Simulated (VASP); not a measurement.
# H on Co(0001): binding against coverage, part 2 of 12

Aim: adsorption energy and work function of H on Co(0001) from low coverage to a full layer.

VASP 6.6.1, plane waves and PAW; the level of theory is named at each step.

So far. Step 3 (The bulk reference, job self-consistent run, k-mesh …): The run ends at a pressure of 0.34 GPa.

### Step 4. Relaxing the atoms

This step: PBE; plane waves and PAW (H) (VASP 6.6.1).

System of this step: H2. The cell holds 2 atoms: 2 H. Cell: a = 11.000 Å, b = 11.500 Å, c = 13.000 Å, α = 90.0°, β = 90.0°, γ = 90.0°. Vacuum lies along a, b and c.

The reference for H is the H2 molecule, relaxed in a box at the cutoff of the large cell.

Input file INCAR:

```
SYSTEM = H
PREC = Normal
ENCUT = 320
EDIFF = 1E-05
NELM = 120
ISMEAR = 0
SIGMA = 0.01
LREAL = .FALSE.
ALGO = Fast
GGA = PE
NBANDS = 7
LORBIT = 11
LWAVE = .FALSE.
LCHARG = .FALSE.
NCORE = 8
IBRION = 2
NSW = 20
ISIF = 2
EDIFFG = -0.03
POTIM = 0.4
MAXMIX = 40
ISYM = 0
```

Input file POSCAR:

```
H
1.0
   11.0000000000      0.0000000000      0.0000000000
    0.0000000000     11.5000000000      0.0000000000
    0.0000000000      0.0000000000     13.0000000000
H
2
Direct
    0.5000000000      0.5000000000      0.4715384600
    0.5000000000      0.5000000000      0.5284615400
```

Input file KPOINTS:

```
Automatic mesh
0
Gamma
1 1 1
0 0 0
```

Potentials, in the order of the species: H (PBE family, release 64).

Command:

```console
> mpirun -np 8 vasp_gam
```

Output:

```text
[banner, memory and clock lines left out]
running    8 mpi-ranks, on    1 nodes
 distrk:  each k-point on    8 cores,    1 groups
 distr:  one band on    8 cores,    1 groups

 POSCAR found type information on POSCAR H
 POSCAR found :  1 types and       2 ions
 [... a notice as in an earlier step ...]

 LDA part: xc-table for (Slater+PW92), standard interpolation
 POSCAR, INCAR and KPOINTS ok, starting setup
 FFT: planning ... GRIDC
 FFT: planning ... GRID_SOFT
 FFT: planning ... GRID
 WAVECAR not read
 entering main loop
       N       E                     dE             d eps       ncg     rms          rms(c)
DAV:   1     0.269910499006E+01    0.26991E+01   -0.42854E+02    14   0.102E+02
DAV:   2    -0.670356147762E+01   -0.94027E+01   -0.94027E+01    14   0.313E+01
DAV:   3    -0.742011286236E+01   -0.71655E+00   -0.71655E+00    28   0.128E+01
DAV:   4    -0.742037712638E+01   -0.26426E-03   -0.26426E-03    14   0.258E-01
DAV:   5    -0.742037760250E+01   -0.47612E-06   -0.47612E-06    14   0.150E-02    0.454E+00
RMM:   6    -0.697168377533E+01    0.44869E+00   -0.15513E-01    14   0.143E+00    0.253E+00
RMM:   7    -0.672577380238E+01    0.24591E+00   -0.47143E-01    14   0.264E+00    0.347E-01
RMM:   8    -0.673329459298E+01   -0.75208E-02   -0.15593E-02    14   0.597E-01    0.360E-01
RMM:   9    -0.672655613903E+01    0.67385E-02   -0.77382E-03    14   0.378E-01    0.735E-02
RMM:  10    -0.673015625976E+01   -0.36001E-02   -0.42052E-03    14   0.258E-01    0.641E-02
RMM:  11    -0.673040904862E+01   -0.25279E-03   -0.29823E-04    14   0.868E-02    0.491E-02
RMM:  12    -0.673187713525E+01   -0.14681E-02   -0.56068E-04    14   0.842E-02    0.305E-02
RMM:  13    -0.673200062966E+01   -0.12349E-03   -0.19242E-05    14   0.180E-02    0.835E-03
RMM:  14    -0.673224432596E+01   -0.24370E-03   -0.31018E-05    14   0.204E-02    0.102E-02
RMM:  15    -0.673225898417E+01   -0.14658E-04   -0.35682E-06    13   0.686E-03    0.814E-04
RMM:  16    -0.673230414346E+01   -0.45159E-04   -0.19944E-06    13   0.532E-03    0.301E-03
RMM:  17    -0.673230712768E+01   -0.29842E-05   -0.22558E-07    13   0.182E-03
   1 F= -.67323071E+01 E0= -.67323071E+01  d E =-.673231E+01
 curvature:   0.00 expect dE= 0.000E+00 dE for cont linesearch  0.000E+00
 trial: gam= 0.00000 g(F)=  0.115E-01 g(S)=  0.000E+00 ort = 0.000E+00 (trialstep = 0.100E+01)
 search vector abs. value=  0.115E-01
 bond charge predicted
       N       E                     dE             d eps       ncg     rms          rms(c)
DAV:   1    -0.673010857621E+01    0.21956E-02   -0.26268E-01    14   0.273E+00    0.248E-01
RMM:   2    -0.672916571369E+01    0.94286E-03   -0.70723E-04    14   0.146E-01    0.154E-01
RMM:   3    -0.672879786125E+01    0.36785E-03   -0.20951E-03    14   0.162E-01    0.547E-03
RMM:   4    -0.672883622375E+01   -0.38362E-04   -0.11224E-04    14   0.525E-02    0.277E-03
RMM:   5    -0.672885414854E+01   -0.17925E-04   -0.16073E-05    14   0.200E-02    0.149E-03
RMM:   6    -0.672886319434E+01   -0.90458E-05   -0.21629E-06    13   0.692E-03
   2 F= -.67288632E+01 E0= -.67288632E+01  d E =0.344393E-02
 trial-energy change:    0.003444  1 .order    0.002951   -0.011473    0.017375
 step:   0.3737(harm=  0.3977)  dis= 0.00556  next Energy=    -6.734425 (dE=-0.212E-02)
 bond charge predicted
       N       E                     dE             d eps       ncg     rms          rms(c)
DAV:   1    -0.673491370253E+01   -0.60596E-02   -0.10209E-01    14   0.169E+00    0.154E-01
RMM:   2    -0.673442476382E+01    0.48894E-03   -0.13779E-03    14   0.139E-01    0.434E-03
RMM:   3    -0.673443641776E+01   -0.11654E-04   -0.54559E-05    14   0.351E-02    0.250E-03
RMM:   4    -0.673443711165E+01   -0.69389E-06   -0.49564E-06    13   0.112E-02
   3 F= -.67344371E+01 E0= -.67344371E+01  d E =-.212998E-02
 curvature:  -0.20 expect dE=-0.517E-08 dE for cont linesearch -0.517E-08
 trial: gam= 0.00000 g(F)=  0.260E-07 g(S)=  0.000E+00 ort =-0.173E-04 (trialstep = 0.875E+00)
 search vector abs. value=  0.261E-07
 reached required accuracy - stopping structural energy minimisation
```

It took 4.8 s on 8 MPI ranks of AMD EPYC 7R43, shared host; peak memory 0.89 GiB.

Parts of OUTCAR (step 4):

```text
 Found      1 irreducible k-points:

   k-points           NKPTS =      1   k-points in BZ     NKDIM =      1   number of bands    NBANDS=      7

   dimension x,y,z NGX =    48 NGY =   50 NGZ =   60
   dimension x,y,z NGXF=    96 NGYF=  100 NGZF=  120

   ENCUT  =  320.0 eV  23.52 Ry    4.85 a.u.  16.04 16.77 18.96*2*pi/ulx,y,z

   NELECT =       2.0000    total number of electrons

 E-fermi : -10.2282

 k-point     1 :       0.0000    0.0000    0.0000
  band No.  band energies     occupation
      1     -10.2952      2.00000
      2      -0.1362      0.00000
      3       0.2248      0.00000
      4       0.7694      0.00000
      5       0.7706      0.00000
      6       0.8414      0.00000
    ...

  Total       -0.2805712     -0.2742015     -0.3168088      0.0000000     -0.0000000     -0.0000000
  in kB       -0.2733504     -0.2671447     -0.3086554      0.0000000     -0.0000000     -0.0000000
  external PRESSURE =      -0.2830502 kB  Pullay stress =       0.0000000 kB

  energy-cutoff  :      320.00
  volume of cell :     1644.50
      direct lattice vectors                 reciprocal lattice vectors
    11.000000000  0.000000000  0.000000000     0.090909091  0.000000000  0.000000000
     0.000000000 11.500000000  0.000000000     0.000000000  0.086956522  0.000000000
     0.000000000  0.000000000 13.000000000     0.000000000  0.000000000  0.076923077

 POSITION                                       TOTAL-FORCE (eV/Angst)
 -----------------------------------------------------------------------------------
      5.50000      5.75000      6.12444        -0.000000      0.000000      0.000581
      5.50000      5.75000      6.87556         0.000000     -0.000000     -0.000581
 -----------------------------------------------------------------------------------
    total drift:                                0.000000      0.000000     -0.000001

  FREE ENERGIE OF THE ION-ELECTRON SYSTEM (eV)
  ---------------------------------------------------
  free  energy   TOTEN  =        -6.7344371117 eV

  energy  without entropy=       -6.7344371117  energy(sigma->0) =       -6.73443711

 total charge
# of ion       s       p       d       tot
------------------------------------------
    1        0.612   0.027   0.000   0.639
    2        0.612   0.027   0.000   0.639
--------------------------------------------------
tot          1.223   0.054   0.000   1.277

[... 1 part as in an earlier step ...]

[... 3 further parts left out ...]
```

CONTCAR:

```
H
   1.00000000000000
    11.0000000000000000    0.0000000000000000    0.0000000000000000
     0.0000000000000000   11.5000000000000000    0.0000000000000000
     0.0000000000000000    0.0000000000000000   13.0000000000000000
  H
     2
Direct
     0.4999999999974631    0.5000000000017879    0.4711107250869269
     0.5000000000025370    0.4999999999982121    0.5288892749130731
```

The steps of the relaxation:

```csv
step,energy less that of the first step (eV),largest force (eV/Å)
1,0.0000,0.3855
2,0.0034,0.5838
3,-0.0021,0.0006
```

The relaxed structure:

```xyz
2
Lattice="11.0000 0.0000 0.0000 0.0000 11.5000 0.0000 0.0000 0.0000 13.0000" Properties=species:S:1:pos:R:3
H     5.5000    5.7500    6.1244
H     5.5000    5.7500    6.8756
```

Numbers from this step:

```
electronic cycles                                     : 27
electrons                                             : 2
free energy (TOTEN)                                   : -6.734 eV
gap between the highest filled and lowest empty level : 10.16 eV
```

The run ended after 3 ionic steps, 0.002 eV below its first step, once the forces on the free atoms met EDIFFG = -0.03.

Energy at zero smearing: -6.73444 eV.

### Step 5. Relaxing the slab, cell 1 x 1, k-mesh 12×12×1

This step: PBE, spin-polarised from a ferromagnetic start; plane waves and PAW (Co) (VASP 6.6.1).

System of this step: Co(0001). The cell holds 4 atoms: 4 Co. Cell: a = 2.488 Å, b = 2.488 Å, c = 21.037 Å, α = 90.0°, β = 90.0°, γ = 60.0°. It derives from Co. 4 layers of hcp Co, cut at this functional's lattice. Vacuum lies along c.

The free atoms relax, while those held by selective dynamics keep their cut positions.

Input file INCAR:

```
SYSTEM = Co
PREC = Normal
ENCUT = 320
EDIFF = 1E-05
NELM = 120
ISMEAR = 1
SIGMA = 0.15
LREAL = .FALSE.
ALGO = Fast
GGA = PE
NBANDS = 31
ISPIN = 2
MAGMOM = 2 2 2 2
LASPH = .TRUE.
LMAXMIX = 4
LORBIT = 11
LWAVE = .FALSE.
LCHARG = .FALSE.
KPAR = 8
IBRION = 2
NSW = 30
ISIF = 2
EDIFFG = -0.03
POTIM = 0.4
MAXMIX = 40
IDIPOL = 3
LDIPOL = .TRUE.
DIPOL = 0.5 0.5 0.5
```

Input file POSCAR:

```
Co
1.0
    2.4880051211      0.0000000000      0.0000000000
    1.2440025606      2.1546756396      0.0000000000
    0.0000000000      0.0000000000     21.0369379516
Co
4
Selective dynamics
Direct
    0.6666666700      0.6666666700      0.3565157600  F F F
    0.0000000000      0.0000000000      0.4521719200  F F F
    0.6666666700      0.6666666700      0.5478280800  T T T
    0.0000000000      0.0000000000      0.6434842400  T T T
```

Input file KPOINTS:

```
Automatic mesh
0
Gamma
12 12 1
0 0 0
```

PAW data sets: Co (PBE family, release 64).

Command:

```console
> mpirun -np 8 vasp_std
```

Output:

```text
[banner, memory and clock lines left out]
running    8 mpi-ranks, on    1 nodes
 distrk:  each k-point on    1 cores,    8 groups
 distr:  one band on    1 cores,    1 groups

 POSCAR found type information on POSCAR Co
 POSCAR found :  1 types and       4 ions
 [... a notice as in an earlier step ...]

 LDA part: xc-table for (Slater+PW92), standard interpolation
 POSCAR, INCAR and KPOINTS ok, starting setup
 FFT: planning ... GRIDC
 FFT: planning ... GRID_SOFT
 FFT: planning ... GRID
 WAVECAR not read
 entering main loop
       N       E                     dE             d eps       ncg     rms          rms(c)
DAV:   1     0.207695192059E+03    0.20770E+03   -0.12091E+04  2356   0.864E+02
DAV:   2    -0.186954583321E+02   -0.22639E+03   -0.20889E+03  2440   0.238E+02
DAV:   3    -0.305019198732E+02   -0.11806E+02   -0.11481E+02  2713   0.768E+01
DAV:   4    -0.306452054578E+02   -0.14329E+00   -0.14324E+00  2731   0.911E+00
DAV:   5    -0.306495134770E+02   -0.43080E-02   -0.43079E-02  3543   0.108E+00    0.203E+01
RMM:   6    -0.390733148779E+02   -0.84238E+01   -0.37471E+01  2358   0.556E+01    0.425E+01
RMM:   7    -0.320147561763E+02    0.70586E+01   -0.99486E+00  2374   0.257E+01    0.333E+01
RMM:   8    -0.258580643780E+02    0.61567E+01   -0.31804E+00  2372   0.166E+01    0.102E+01
RMM:   9    -0.259755043934E+02   -0.11744E+00   -0.54264E-01  2388   0.577E+00    0.457E+00
RMM:  10    -0.262919994411E+02   -0.31650E+00   -0.27257E-01  2366   0.367E+00    0.214E+00
RMM:  11    -0.266680430816E+02   -0.37604E+00   -0.11497E-01  2386   0.207E+00    0.811E+00
RMM:  12    -0.263056462645E+02    0.36240E+00   -0.57509E-02  2396   0.191E+00    0.194E+00
RMM:  13    -0.263375204769E+02   -0.31874E-01   -0.18941E-02  2406   0.934E-01    0.166E+00
RMM:  14    -0.263569370044E+02   -0.19417E-01   -0.10233E-02  2397   0.803E-01    0.812E-01
RMM:  15    -0.264468614401E+02   -0.89924E-01   -0.14380E-02  2438   0.550E-01    0.783E-01
RMM:  16    -0.265510094753E+02   -0.10415E+00   -0.31364E-02  2510   0.651E-01    0.468E-01
RMM:  17    -0.266417774949E+02   -0.90768E-01   -0.18294E-02  2472   0.467E-01    0.402E-01
RMM:  18    -0.266853618477E+02   -0.43584E-01   -0.12526E-02  2450   0.375E-01    0.298E-01
RMM:  19    -0.267044889839E+02   -0.19127E-01   -0.51749E-03  2419   0.242E-01    0.197E-01
RMM:  20    -0.267124444151E+02   -0.79554E-02   -0.12418E-03  2411   0.140E-01    0.155E-01
RMM:  21    -0.267217875625E+02   -0.93431E-02   -0.74835E-04  2390   0.112E-01    0.717E-02
RMM:  22    -0.267251881809E+02   -0.34006E-02   -0.16867E-04  2227   0.582E-02    0.486E-02
RMM:  23    -0.267296327480E+02   -0.44446E-02   -0.21717E-04  2150   0.644E-02    0.212E-02
RMM:  24    -0.267312219121E+02   -0.15892E-02   -0.10338E-04  1917   0.357E-02    0.199E-02
RMM:  25    -0.267315329132E+02   -0.31100E-03   -0.19122E-05  1631   0.201E-02    0.164E-02
RMM:  26    -0.267317624200E+02   -0.22951E-03   -0.23103E-05  1627   0.170E-02    0.736E-03
RMM:  27    -0.267318770496E+02   -0.11463E-03   -0.72738E-06  1485   0.991E-03    0.421E-03
RMM:  28    -0.267319235017E+02   -0.46452E-04   -0.42931E-06  1372   0.699E-03    0.285E-03
RMM:  29    -0.267319339829E+02   -0.10481E-04   -0.75433E-07  1189   0.447E-03    0.206E-03
RMM:  30    -0.267319484449E+02   -0.14462E-04   -0.57489E-07  1185   0.412E-03    0.202E-03
RMM:  31    -0.267319568807E+02   -0.84358E-05   -0.28824E-07  1178   0.397E-03
   1 F= -.26731957E+02 E0= -.26732896E+02  d E =-.267320E+02  mag=     6.7772
 curvature:   0.00 expect dE= 0.000E+00 dE for cont linesearch  0.000E+00
 trial: gam= 0.00000 g(F)=  0.192E-01 g(S)=  0.000E+00 ort = 0.000E+00 (trialstep = 0.100E+01)
 search vector abs. value=  0.192E-01
 bond charge predicted
       N       E                     dE             d eps       ncg     rms          rms(c)
DAV:   1    -0.267371335680E+02   -0.51851E-02   -0.29471E+00  2489   0.809E+00    0.860E-01
RMM:   2    -0.267440240185E+02   -0.68905E-02   -0.34606E-02  2362   0.165E+00    0.460E-01
RMM:   3    -0.267459830398E+02   -0.19590E-02   -0.72951E-03  2377   0.565E-01    0.203E-01
RMM:   4    -0.267461493653E+02   -0.16633E-03   -0.16514E-03  2542   0.284E-01    0.101E-01
RMM:   5    -0.267461010352E+02    0.48330E-04   -0.30312E-04  2438   0.111E-01    0.620E-02
RMM:   6    -0.267463124943E+02   -0.21146E-03   -0.93205E-05  2283   0.605E-02    0.233E-02
RMM:   7    -0.267464242373E+02   -0.11174E-03   -0.26151E-05  1807   0.293E-02    0.118E-02
RMM:   8    -0.267464835293E+02   -0.59292E-04   -0.67468E-06  1561   0.165E-02    0.908E-03
RMM:   9    -0.267464966392E+02   -0.13110E-04   -0.24812E-06  1476   0.112E-02    0.865E-03
RMM:  10    -0.267465004226E+02   -0.37834E-05   -0.11771E-06  1426   0.706E-03
   2 F= -.26746500E+02 E0= -.26747512E+02  d E =-.145435E-01  mag=     6.7893
[...]
3 F= -.26751043E+02 E0= -.26752143E+02  d E =-.190864E-01  mag=     6.7996
[...]
4 F= -.26751081E+02 E0= -.26752175E+02  d E =-.191239E-01  mag=     6.7981
 curvature:  -0.88 expect dE=-0.531E-04 dE for cont linesearch -0.943E-05
 ZBRENT: accuracy reached
 trial: gam=-0.02048 g(F)=  0.604E-04 g(S)=  0.000E+00 ort = 0.454E-03 (trialstep = 0.118E+01)
 search vector abs. value=  0.498E-04
 bond charge predicted
       N       E                     dE             d eps       ncg     rms          rms(c)
DAV:   1    -0.267511197638E+02   -0.35397E-04   -0.10201E-02  2482   0.471E-01    0.530E-02
RMM:   2    -0.267510384917E+02    0.81272E-04   -0.12226E-04  2321   0.940E-02    0.298E-02
RMM:   3    -0.267511384747E+02   -0.99983E-04   -0.28660E-05  1799   0.381E-02    0.122E-02
RMM:   4    -0.267511507537E+02   -0.12279E-04   -0.74210E-06  1457   0.195E-02    0.869E-03
RMM:   5    -0.267511646320E+02   -0.13878E-04   -0.25422E-06  1435   0.130E-02    0.446E-03
RMM:   6    -0.267511676393E+02   -0.30073E-05   -0.77111E-07  1391   0.670E-03
   5 F= -.26751168E+02 E0= -.26752270E+02  d E =-.869014E-04  mag=     6.7984
 ZBRENT: can't locate minimum, use default step
 trial-energy change:   -0.000087  1 .order   -0.000057   -0.000060   -0.000055
 step:   4.7154(harm= 13.0405)  dis= 0.00533  next Energy=   -26.751414 (dE=-0.333E-03)
 reached required accuracy - stopping structural energy minimisation
```

Wall time 45 s (8 MPI ranks); peak memory 1.3 GiB; 4.7 min of CPU time.

OUTCAR, selected parts (step 5):

```text
   k-points           NKPTS =     19   k-points in BZ     NKDIM =     19   number of bands    NBANDS=     31

   ENCUT  =  320.0 eV  23.52 Ry    4.85 a.u.   3.63  3.63 30.68*2*pi/ulx,y,z

   NELECT =      36.0000    total number of electrons

 dipolmoment           0.000000      0.000000     -0.001687 electrons x Angstroem

 E-fermi :   1.0298

 spin component 1
 k-point     1 :       0.0000    0.0000    0.0000
  band No.  band energies     occupation
    ...
     20      -0.0404      1.00000
     21      -0.0404      1.00000
     22       0.0725      1.00000
     23       0.0725      1.00000
     24       0.2006      1.00000
     25       1.1956     -0.03291
     26       5.6737      0.00000
     27       5.7800      0.00000
     28       7.0718      0.00000
     29       7.9867      0.00000
    ...

 k-point     2 :       0.0833    0.0000    0.0000
  band No.  band energies     occupation
    ...
     20      -0.4115      1.00000
     21      -0.1737      1.00000
     22      -0.0413      1.00000
     23       0.0900      1.00000
     24       0.8733      1.02903
     25       1.9403     -0.00000
     26       5.9017      0.00000
     27       5.9886      0.00000
     28       7.3002      0.00000
     29       8.1613      0.00000
    ...

  Total       -1.3181227     -1.3181227     -0.6847113     -0.0000000      0.0000000      0.0000000
  in kB      -18.7262457    -18.7262457     -9.7275250     -0.0000000      0.0000000      0.0000000
  external PRESSURE =     -15.7266721 kB  Pullay stress =       0.0000000 kB

 POSITION                                       TOTAL-FORCE (eV/Angst)
 -----------------------------------------------------------------------------------
      2.48801      1.43645      7.50000         0.000000     -0.000000      0.403174
      0.00000      0.00000      9.51231        -0.000000      0.000000     -0.450920
      2.48801      1.43645     11.56933         0.000000     -0.000000      0.022992
      3.73201      2.15468     13.51102        -0.000000     -0.000000      0.024755
 -----------------------------------------------------------------------------------
    total drift:                               -0.000001     -0.000000     -0.000663

  FREE ENERGIE OF THE ION-ELECTRON SYSTEM (eV)
  ---------------------------------------------------
  free  energy   TOTEN  =       -26.7511676393 eV

  energy  without entropy=      -26.7544746763  energy(sigma->0) =      -26.75226998

 vacuum level on the upper side and lower side of the slab         5.941         5.936

 magnetization (x)
# of ion       s       p       d       tot
------------------------------------------
    1       -0.012  -0.044   1.802   1.746
    2       -0.013  -0.051   1.768   1.704
    3       -0.013  -0.052   1.757   1.693
    4       -0.012  -0.044   1.785   1.729
--------------------------------------------------
tot         -0.050  -0.190   7.113   6.872

[... 1 part as in an earlier step ...]

[... 20 further parts left out ...]
```

CONTCAR:

```
Co
   1.00000000000000
     2.4880051211000000    0.0000000000000000    0.0000000000000000
     1.2440025606000000    2.1546756396000002    0.0000000000000000
     0.0000000000000000    0.0000000000000000   21.0369379515999988
  Co
     4
Selective dynamics
Direct
     0.6666666699999979    0.6666666699999979    0.3565157600000006   F   F   F
     0.0000000000000000    0.0000000000000000    0.4521719199999978   F   F   F
     0.6666666699999979    0.6666666699999979    0.5499533346424983   T   T   T
     1.0000000000000000    1.0000000000000000    0.6422520366976849   T   T   T
```

The run keeps the 6 symmetry operations of its start, so it cannot find a distortion of lower symmetry.

The steps of the relaxation:

```csv
step,energy less that of the first step (eV),largest force (eV/Å)
1,0.0000,0.5986
2,-0.0145,0.3116
3,-0.0191,0.0441
4,-0.0191,0.0331
5,-0.0192,0.0248
```

The atoms that moved most (Å):

```csv
atom,dx,dy,dz,length
Co3,0.000,0.000,0.045,0.045
Co4,0.000,0.000,-0.026,0.026
```

The relaxed structure:

```xyz
4
Lattice="2.4880 0.0000 0.0000 1.2440 2.1547 0.0000 0.0000 0.0000 21.0369" Properties=species:S:1:pos:R:3
Co    2.4880    1.4365    7.5000
Co    0.0000    0.0000    9.5123
Co    2.4880    1.4365   11.5693
Co    0.0000    0.0000   13.5110
```

This step gave:

| Property | Result |
| --- | --- |
| electronic cycles | 55 |
| electrons | 36 |
| free energy (TOTEN) | -26.75 eV |
| energy at zero smearing | -26.75 eV |
| Fermi energy | 1.030 eV |
| moment of the cell, from the last line of the log | 6.798 μB |
| dipole moment | 0, 0, -0.001687 e·Å |

Spin moment in the PAW sphere by atom:

```csv
atom,spin moment in the PAW sphere (μB)
Co1,1.75
Co2,1.70
Co3,1.69
Co4,1.73
```

The run ended after 5 ionic steps, 0.019 eV below its first step, once the forces on the free atoms met EDIFFG = -0.03.

(Part 2 of 12 ends here.)

[Lines on the potential files, build, host, timing and source positions are cut from VASP's logs without a mark.]

[Logs are printed without paths, hosts, clocks, repeated set-up lines and the standing remarks that a program may print on its own settings, such as how far it seeks lower states.]

[Hosts, paths, dates, database ids (printed as entryN), source tags and the programs' standing remarks are cut or masked in the printed files.]

[Runs that stopped without an error message from VASP are left out.]

[In band tables of VASP the shares of atoms and orbitals are scaled to a sum of 1 inside the atoms' spheres.]
